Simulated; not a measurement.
The calculation used DFT PBE, scalar-relativistic, plane waves, PAW. All cells share a 420 eV cutoff and Γ-centred k meshes spaced at most about 0.3 Å⁻¹ (about 0.25 or finer for metals, 2π included). No spin polarisation.

Each guess is relaxed in cell and atoms at zero pressure, on a coarse mesh first where it starts far from rest and then on a converged one. The steps can't lower the symmetry of the start, but it can rise. Energies are static (0 K, no zero-point motion).

Two unrelaxed guesses for CsB3C2:

Guess 1.

```
CELL_PARAMETERS angstrom
4.56769 -2.74381 0.00000
4.56769 2.74381 0.00000
-0.03664 0.00000 3.74442
ATOMIC_POSITIONS crystal
Cs 0.02521 0.02521 0.13440
B 0.50685 0.50685 0.50837
B 0.51138 0.96301 0.55693
B 0.96301 0.51138 0.55693
C 0.66787 0.66787 0.99742
C 0.32569 0.32569 0.05232
```

Guess 2.

```
CELL_PARAMETERS angstrom
5.28952 0.00000 0.00000
-2.64476 4.58086 0.00000
0.00000 0.00000 4.38337
ATOMIC_POSITIONS crystal
Cs 0.00000 0.00000 0.50000
B 0.50000 0.00000 0.00000
B 0.00000 0.50000 0.00000
B 0.50000 0.50000 0.00000
C 0.66667 0.33333 0.31210
C 0.33333 0.66667 0.68790
```

Question: Where do they end, and which end is lower?

Answer: Guess 1 ends lower, by 0.41 eV/atom. Guess 1: Cm at 15.6 Å³/atom → Amm2 at 18.2 Å³/atom; Guess 2: P-3m1 at 17.7 Å³/atom → P-3m1 at 17.1 Å³/atom. The shortest distance is 1.43 Å (B–C) in the end of guess 1 and 1.49 Å (B–C) in the end of guess 2. The end of guess 1 holds B–B pairs (shortest 1.60 Å); in the end of guess 2 the shortest B–B distance is 2.35 Å. End of guess 1. Conventional cell: a = 5.129 Å, b = 4.503 Å, c = 9.442 Å. Cs is surrounded by 12 B at 3.48–3.78 Å, 6 C at 3.49–3.65 Å and 4 C at 4.02 Å; around B on a site of symmetry mm2 lie 2 C at 1.43–1.45 Å, 2 B at 2.45 Å, 2 B at 2.86 Å and 4 Cs at 3.48 Å; C on its first site is surrounded by 1 B at 1.43 Å, 2 B at 1.54 Å, 3 C at 2.88–2.91 Å and 4 Cs at 3.49 Å; 2 more sites not described. End of guess 2. Conventional cell: a = 4.695 Å, c = 5.381 Å. Cs is surrounded by 6 C at 3.41 Å and 12 B at 3.57 Å; B has 2 C at 1.49 Å, 4 B at 2.35 Å and 4 Cs at 3.57 Å; C has 3 B at 1.49 Å, 3 C at 2.98 Å and 3 Cs at 3.41 Å.

Ends held by symmetry can be saddle points. Even the lowest of the cells shown lies +0.16 eV/atom against the elements. Some types were kept out of the candidates beforehand, so the set may lack a known form.
